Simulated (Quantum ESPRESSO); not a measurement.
**SrO (Fm-3m): modes at Γ and the response to a field**

Aim: the zone-centre modes of SrO (Fm-3m).

Program: Quantum ESPRESSO 7.5. Level of theory: DFT LDA, scalar-relativistic, plane waves, GBRV ultrasoft pseudopotentials. Results are calculated unless marked as measured.

The database entry behind the starting cell differs from later determinations by our own check (about 0.5 % short), so it need not match the best structure at ambient conditions.

## Step 1: Set-up

Symmetry: Fm-3m, No. 225, cubic system. Conventional cell: a = 5.133 Å, b = 5.133 Å, c = 5.133 Å, α = 90.00°, β = 90.00°, γ = 90.00°. Nearest to Sr lie 6 O at 2.57 Å. Nearest to O lie 6 Sr at 2.57 Å. Farther neighbours and most contacts between anions are not listed.

## Step 2: A probe with smearing

Before anything dear is run, a loose run with smearing shows whether this is a metal and how far the cell is from rest.

probe.in

```
&CONTROL
  calculation = 'scf'
  prefix      = 'x'
  outdir      = './tmp'
  pseudo_dir  = './pseudo'
  tprnfor     = .true.
  tstress     = .true.
  verbosity   = 'high'
/
&SYSTEM
  ibrav       = 2
  celldm(1)   = 9.69920831
  nat         = 2
  ntyp        = 2
  ecutwfc     = 55.0
  ecutrho     = 440.0
  occupations = 'smearing'
  smearing    = 'gaussian'
  degauss     = 0.01
/
&ELECTRONS
  conv_thr         = 1.0d-07
  mixing_beta      = 0.7
  electron_maxstep = 100
/
ATOMIC_SPECIES
 Sr     87.6200  Sr.upf
 O      15.9990  O.upf
ATOMIC_POSITIONS crystal
 Sr     0.500000000   0.500000000   0.500000000
 O      0.000000000   0.000000000   0.000000000
K_POINTS automatic
 6 6 6 0 0 0
```

Run with:

```sh
OMP_NUM_THREADS=1 mpirun -n 4 pw.x -nk 4 -in probe.in > probe.out
```

Output:

```text
[banners, grids, parts of the stress and lines that vanish by symmetry left out]
Program PWSCF v.7.5
     bravais-lattice index     =            2
     lattice parameter (alat)  =       9.6992  a.u.
[...]
kinetic-energy cutoff     =      55.0000  Ry
     charge density cutoff     =     440.0000  Ry
     scf convergence threshold =      1.0E-07
[...]
Exchange-correlation= SLA  PZ   NOGX NOGC
                           (   1   1   0   0   0   0   0)
[...]
48 Sym. Ops., with inversion, found
[...]
(     0          1          0      )
                  (     0          0          1      )
[...]
(  0.0000000  1.0000000  0.0000000 )
                  (  0.0000000  0.0000000  1.0000000 )
[...]
(     1          0         -1      )
                  (     0          0         -1      )
[...]
(  0.0000000 -1.0000000  0.0000000 )
[...]
(     0          1         -1      )
                  (     0          1          0      )
[...]
( -1.0000000  0.0000000  0.0000000 )
                  (  0.0000000  1.0000000  0.0000000 )
[...]
number of k points=    16  Gaussian smearing, width (Ry)=  0.0100
[...]
End of self-consistent calculation
[...]
the Fermi energy is     8.7060 ev
!    total energy              =    -102.77446285 Ry
[...]
convergence has been achieved in  10 iterations
[...]
atom    1 type  1   force =     0.00000000    0.00000000    0.00000000
     atom    2 type  2   force =     0.00000000    0.00000000   -0.00000000
[...]
Total force =     0.000000     Total SCF correction =     0.000000
[...]
total   stress  (Ry/bohr**3)                   (kbar)     P=      -37.85
[...]
XML data file, charge density, pseudopotentials, collected wavefunctions

   JOB DONE.
```

Run time: 7.2 s. Hardware: 4 MPI ranks of Intel Xeon Platinum 8488C (Sapphire Rapids), shared host; 24 s of CPU time.

This step gave:

| Property | Result |
| --- | --- |
| volume per atom | 16.90 Å³ |
| pressure | -3.785 GPa |
| gap on the k-mesh | 3.159 eV |

A gap of 3.2 eV opens on this mesh, so the crystal is taken as an insulator; the start stands at -3.8 GPa.

## Step 3: Relaxation

The relaxation runs at a cutoff a fifth above that of the response, since stress converges more slowly with the basis than frequencies do. Forces and stress are brought to rest with tight thresholds.

relax.in

```
&CONTROL
  calculation   = 'vc-relax'
  prefix        = 'x'
  outdir        = './tmp'
  pseudo_dir    = './pseudo'
  tprnfor       = .true.
  tstress       = .true.
  forc_conv_thr = 2.0d-05
  etot_conv_thr = 1.0d-07
  nstep         = 40
/
&SYSTEM
  ibrav       = 2
  celldm(1)   = 9.69920831
  nat         = 2
  ntyp        = 2
  ecutwfc     = 66
  ecutrho     = 528.0
  occupations = 'fixed'
  nbnd        = 10
/
&ELECTRONS
  conv_thr         = 1.0d-11
  mixing_beta      = 0.7
  electron_maxstep = 100
/
&IONS
/
&CELL
  press_conv_thr = 0.2
/
ATOMIC_SPECIES
 Sr     87.6200  Sr.upf
 O      15.9990  O.upf
ATOMIC_POSITIONS crystal
 Sr     0.500000000   0.500000000   0.500000000
 O      0.000000000   0.000000000   0.000000000
K_POINTS automatic
 8 8 8 0 0 0
```

Run with:

```sh
OMP_NUM_THREADS=1 mpirun -n 4 pw.x -nk 4 -in relax.in > relax.out
```

Output:

```text
[banners, grids, parts of the stress and lines that vanish by symmetry left out]
[banner, memory and clock lines left out]
Program PWSCF v.7.5

[...]
kinetic-energy cutoff     =      66.0000  Ry
     charge density cutoff     =     528.0000  Ry
     scf convergence threshold =      1.0E-11
[...]
energy convergence thresh.=      1.0E-07
     force convergence thresh. =      2.0E-05
     press convergence thresh. =      2.0E-01
     Exchange-correlation= SLA  PZ   NOGX NOGC
                           (   1   1   0   0   0   0   0)
[...]
48 Sym. Ops., with inversion, found
[...]
number of k points=    29
[...]
End of self-consistent calculation
[...]
highest occupied, lowest unoccupied level (ev):     7.6915   10.8503
!    total energy              =    -102.77466338 Ry
[...]
convergence has been achieved in  15 iterations
[...]
atom    1 type  1   force =     0.00000000    0.00000000   -0.00000000
     atom    2 type  2   force =     0.00000000   -0.00000000    0.00000000
     Total force =     0.000000     Total SCF correction =     0.000000
[...]
total   stress  (Ry/bohr**3)                   (kbar)     P=      -37.13
[...]
number of bfgs steps    =   0
[...]
CELL_PARAMETERS (alat=  9.69920831)
[...]
ATOMIC_POSITIONS (crystal)
Sr               0.5000000000        0.5000000000        0.5000000000
O                0.0000000000       -0.0000000000       -0.0000000000
[...]
New effective cutoffs (rho, wfc):  533.80   66.83
[...]
End of self-consistent calculation
[...]
highest occupied, lowest unoccupied level (ev):     7.9061   11.0513
!    total energy              =    -102.77549102 Ry
[...]
convergence has been achieved in   6 iterations
[...]
atom    1 type  1   force =     0.00000000    0.00000000    0.00000000
     atom    2 type  2   force =    -0.00000000    0.00000000   -0.00000000
     Total force =     0.000000     Total SCF correction =     0.000000
[...]
total   stress  (Ry/bohr**3)                   (kbar)     P=      -19.77
[...]
number of bfgs steps    =   1
[...]
CELL_PARAMETERS (alat=  9.69920831)
[...]
ATOMIC_POSITIONS (crystal)
Sr               0.5000000000        0.5000000000        0.5000000000
O               -0.0000000000       -0.0000000000        0.0000000000
[...]
New effective cutoffs (rho, wfc):  541.40   67.78
[...]
End of self-consistent calculation
[...]
highest occupied, lowest unoccupied level (ev):     8.1511   11.2791
!    total energy              =    -102.77578256 Ry
[...]
convergence has been achieved in  10 iterations
[...]
atom    1 type  1   force =    -0.00000000   -0.00000000    0.00000000
     atom    2 type  2   force =     0.00000000    0.00000000    0.00000000
     Total force =     0.000000     Total SCF correction =     0.000000
[...]
total   stress  (Ry/bohr**3)                   (kbar)     P=        1.50
[...]
number of bfgs steps    =   2
[...]
CELL_PARAMETERS (alat=  9.69920831)
[...]
ATOMIC_POSITIONS (crystal)
[...]
New effective cutoffs (rho, wfc):  540.86   67.72
[...]
End of self-consistent calculation
[...]
highest occupied, lowest unoccupied level (ev):     8.1338   11.2631
!    total energy              =    -102.77578672 Ry
[...]
convergence has been achieved in   7 iterations
[...]
atom    1 type  1   force =    -0.00000000   -0.00000000    0.00000000
     atom    2 type  2   force =     0.00000000    0.00000000   -0.00000000
     Total force =     0.000000     Total SCF correction =     0.000000
[...]
total   stress  (Ry/bohr**3)                   (kbar)     P=       -0.05
[...]
number of bfgs steps    =   3
[...]
small trust_radius: resetting bfgs history
[...]
CELL_PARAMETERS (alat=  9.69920831)
[...]
ATOMIC_POSITIONS (crystal)
[...]
New effective cutoffs (rho, wfc):  540.87   67.72
[...]
End of self-consistent calculation
[...]
highest occupied, lowest unoccupied level (ev):     8.1341   11.2634
!    total energy              =    -102.77578672 Ry
[...]
convergence has been achieved in   4 iterations
[...]
atom    1 type  1   force =    -0.00000000    0.00000000    0.00000000
     atom    2 type  2   force =     0.00000000    0.00000000   -0.00000000
     Total force =     0.000000     Total SCF correction =     0.000000
[...]
total   stress  (Ry/bohr**3)                   (kbar)     P=       -0.03
[...]
bfgs converged in   5 scf cycles and   4 bfgs steps
[...]
End of BFGS Geometry Optimization
     Final enthalpy           =    -102.7757867174 Ry
     File ./tmp/x.bfgs deleted, as requested
[...]
CELL_PARAMETERS (alat=  9.69920831)
[...]
ATOMIC_POSITIONS (crystal)
Sr               0.5000000000        0.5000000000        0.5000000000
O               -0.0000000000        0.0000000000        0.0000000000
[...]
Final scf calculation at the relaxed structure.
[...]
kinetic-energy cutoff     =      66.0000  Ry
     charge density cutoff     =     528.0000  Ry
     scf convergence threshold =      1.0E-13
[...]
press convergence thresh. =      2.0E-01
     Exchange-correlation= SLA  PZ   NOGX NOGC
                           (   1   1   0   0   0   0   0)
[...]
48 Sym. Ops., with inversion, found
[...]
number of k points=    29
[...]
End of self-consistent calculation
[...]
highest occupied, lowest unoccupied level (ev):     8.1341   11.2634
!    total energy              =    -102.77577996 Ry
[...]
convergence has been achieved in  18 iterations
[...]
atom    1 type  1   force =    -0.00000000    0.00000000    0.00000000
     atom    2 type  2   force =    -0.00000000   -0.00000000   -0.00000000
     Total force =     0.000000     Total SCF correction =     0.000000
[...]
total   stress  (Ry/bohr**3)                   (kbar)     P=       -0.03
[...]
XML data file, charge density, pseudopotentials, collected wavefunctions
```

Elapsed: 41 s, on 4 MPI ranks.

Relaxation path:

```
step  energy less that of the first step (eV)  largest force (eV/Å)  pressure (GPa)  volume (Å³)
   1                                   0.0000                0.0000           -3.71        33.80
   2                                  -0.0113                0.0000           -1.98        33.17
   3                                  -0.0152                0.0000            0.15        32.47
   4                                  -0.0153                0.0000           -0.01        32.52
   5                                  -0.0153                0.0000            0.00        32.52
   6                                  -0.0152                0.0000            0.00        32.52
```

```
conventional cell, symmetrised  before  after  change
                         a (Å)   5.133  5.067  -1.3 %
                         b (Å)   5.133  5.067  -1.3 %
                         c (Å)   5.133  5.067  -1.3 %
              volume (Å³/atom)   16.90  16.26  -3.8 %
```

Final coordinates:

```xyz
2
Lattice="-2.5334 0.0000 2.5334 0.0000 2.5334 2.5334 -2.5334 2.5334 0.0000" Properties=species:S:1:pos:R:3 pbc="T T T"
Sr   -2.5334    2.5334    2.5334
O     0.0000    0.0000    0.0000
```

The last row of the table of steps is pw.x's closing run on a basis chosen anew for the final cell, so its energy can jump.

Read from the output:

```
volume per atom   : 16.26 Å³
pressure          : -0.003000 GPa
gap on the k-mesh : 3.129 eV
```

The volume changes by -3.8 % from the cell with which this run began.

## Step 4: Ground state

The response is built on this ground state, so it is converged far tighter than an energy would need. With a gap, occupations are fixed, which also allows the response to an electric field.

scf.in

```
&CONTROL
  calculation = 'scf'
  prefix      = 'x'
  outdir      = './tmp'
  pseudo_dir  = './pseudo'
  tprnfor     = .true.
  tstress     = .true.
/
&SYSTEM
  ibrav       = 2
  celldm(1)   = 9.57476708
  nat         = 2
  ntyp        = 2
  ecutwfc     = 55.0
  ecutrho     = 440.0
  occupations = 'fixed'
  nbnd        = 10
/
&ELECTRONS
  conv_thr         = 1.0d-12
  mixing_beta      = 0.7
  electron_maxstep = 100
/
ATOMIC_SPECIES
 Sr     87.6200  Sr.upf
 O      15.9990  O.upf
ATOMIC_POSITIONS crystal
 Sr     0.500000000   0.500000000   0.500000000
 O      0.000000000   0.000000000   0.000000000
K_POINTS automatic
 8 8 8 0 0 0
```

Run with:

```sh
OMP_NUM_THREADS=1 mpirun -n 4 pw.x -nk 4 -in scf.in > scf.out
```

Output:

```text
[banners, grids, parts of the stress and lines that vanish by symmetry left out]
[banner, memory and clock lines left out]
Program PWSCF v.7.5

[...]
kinetic-energy cutoff     =      55.0000  Ry
     charge density cutoff     =     440.0000  Ry
     scf convergence threshold =      1.0E-12
[...]
Exchange-correlation= SLA  PZ   NOGX NOGC
                           (   1   1   0   0   0   0   0)
[...]
48 Sym. Ops., with inversion, found
[...]
number of k points=    29
[...]
End of self-consistent calculation
[...]
highest occupied, lowest unoccupied level (ev):     8.1343   11.2635
!    total energy              =    -102.77558714 Ry
[...]
convergence has been achieved in  25 iterations
[...]
atom    1 type  1   force =    -0.00000000   -0.00000000    0.00000000
     atom    2 type  2   force =     0.00000000    0.00000000    0.00000000
     Total force =     0.000000     Total SCF correction =     0.000000
[...]
total   stress  (Ry/bohr**3)                   (kbar)     P=       -0.99
[...]
XML data file, charge density, pseudopotentials, collected wavefunctions
```

Wall time 14 s (4 MPI ranks).

Numbers from this step:

- pressure: -0.09900 GPa

The cell stands at -0.099 GPa, close enough for phonons.

(Continued in part 2 of 4.)

[Host names and launcher messages were left out of these logs when they were recorded.]

[Logs are printed without paths, hosts, clocks, repeated set-up lines and the standing remarks that a program may print on its own settings, such as how far it seeks lower states.]

[Hosts, paths, dates, database ids (printed as entryN), source tags and the programs' standing remarks are cut or masked in the printed files.]
